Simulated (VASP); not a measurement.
MgCl2: single point with PBE+D3(BJ)

MgCl2, a slab with vacuum:

```xyz
3
Lattice="3.5157 0.0000 0.0000 -1.7578 3.0447 0.0000 0.0000 0.0000 32.0000" Properties=species:S:1:pos:R:3 pbc="T T T"
Mg    0.0000    0.0000   16.0000
Cl    0.0000    2.0298   17.5400
Cl    0.0000    2.0298   14.4600
```

The cell was built by a generator and needn't be a form met in nature.

```yaml
Program: VASP 6.6.1
Task: single point
Functional: PBE
Dispersion: D3(BJ)
Potentials_or_basis: VASP PAW PBE potentials, release 64 (Mg, Cl)
Cutoff: 520 eV
k_mesh: 9 × 9 × 1
Occupations: gaussian, width 0.02 eV
Spin: no spin polarisation
Dipole_correction: yes
Further_INCAR_settings: ALGO = Fast; EDIFF = 1e-06; NBANDS = 15
```

The largest force is 0.019 eV/Å and the band gap on the k mesh is 4.89 eV, direct. The dispersion energy per atom is -0.174 eV and the ionisation potential of the upper face is 8.01 eV.

Forces in eV/Å, atoms in the order of the input:
```
Mg   0.000  0.000  0.000
Cl   0.000  0.000 -0.019
Cl   0.000  0.000  0.019
```

Levels at points of the mesh, in eV from the valence-band top:
```tsv
k point	band 5	band 6	band 7	band 8	band 9	band 10	band 11	band 12
(0.00, 0.00, 0.00)	-0.43	-0.43	0.00	0.00	4.89	7.29	7.70	8.06
```

Wall time 90 s on 1 thread of Intel(R) Xeon(R) 6975P-C (Granite Rapids) (shared host), peak memory 0.47 GiB.

PBE gaps usually lie below the measured ones, often by a third to a half.
